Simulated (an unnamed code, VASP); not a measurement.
# Two plane-wave programs on MoS2

Contents of INCAR:

```
SYSTEM = MoS2
PREC = Accurate
ENCUT = 520
EDIFF = 1E-6
ISMEAR = 0
SIGMA = 0.04
LREAL = .FALSE.
LASPH = .TRUE.
NELM = 100
ALGO = Normal
ISIF = 2
LWAVE = .FALSE.
LCHARG = .FALSE.
LDIPOL = .TRUE.
IDIPOL = 3
DIPOL = 0.5 0.5 0.379
GGA = PS
IVDW = 12
NBANDS = 20
```

Contents of KPOINTS:

```
Automatic mesh
0
G
  12 12 1
  0 0 0
```

Contents of POSCAR:

```
MoS2
1.0
    3.1489957537      0.0000000000      0.0000000000
   -1.5744978769      2.7271103191      0.0000000000
    0.0000000000      0.0000000000     24.5200000000
S Mo
2 1
Direct
    0.6666666667      0.3333333333      0.3156778734
    0.6666666667      0.3333333333      0.4420952737
    0.3333333333      0.6666666667      0.3790199389
```

Input for the unnamed code:

```yaml
crystal:
  lattice:
    - [3.1489957537, 0.0, 0.0]
    - [-1.5744978769, 2.7271103191, 0.0]
    - [0.0, 0.0, 24.52]
  atoms:
    - { symbol: S, position: [0.6666666667, 0.3333333333, 0.3156778734] }
    - { symbol: Mo, position: [0.3333333333, 0.6666666667, 0.3790199389] }
    - { symbol: S, position: [0.6666666667, 0.3333333333, 0.4420952737] }
basis:
  ecutwfc: 420
kpoints:
  mp_grid: { grid: [12, 12, 1] }
hamiltonian:
  xc: pbesol
  dispersion: d3bj
scf:
  occupations: { method: gaussian, width: 0.04 }
  n_extra_bands: 7
  max_iter: 160
output:
  forces: true
  eigenvalues: true
  write_density: true
  write_potential: true
  elf: true
  volumetric_format: npy
efield:
  axis: 3
  dipole_correction: true
```

Alike in both runs: task single point; functional PBEsol; dispersion D3(BJ); k mesh 12 × 12 × 1; occupations gaussian, width 0.04 eV; no spin polarisation.

```csv
,VASP,unnamed code
version,VASP 6.6.1,unnamed code
potentials or method,"VASP PAW PBE potentials, release 64 (S, Mo_sv)","scalar-relativistic, plane waves, PAW"
plane-wave cutoff (eV),520,420
valence electrons in the cell,26,26
```

|  | VASP | unnamed code | unnamed code less VASP |
| --- | --- | --- | --- |
| gap on the k mesh at the Fermi level (eV) | 1.77 | 1.76 | -0.005 |
| least direct gap on the mesh (eV) | 1.77 | 1.76 | -0.005 |
| rms of the force components (eV/Å) | 0.051 | 0.050 | -0.0004 |

Caveats: the PAW data sets were made with another functional, which shifts forces and pressure a little (VASP).

Cost of the runs:

|  | unnamed code | VASP |
| --- | --- | --- |
| wall time | 5.6 s | not given |
| run on | 2 threads | 1 core |
| processor | Arm Neoverse V2 | Intel Xeon Platinum 8488C (Sapphire Rapids) |
| launch command | `dft run input.yaml --threads 2 --pin off --max-ram 5120MiB --backend cpu --events-out ev --progress --plain --runs-dir out` | `mpirun -np 1 vasp_std > vasp.out` |

Each run was timed once on a shared host, so it is rough. A run may also have computed things that aren't shown. The unnamed code was a development build. These times show the scale of the cost.
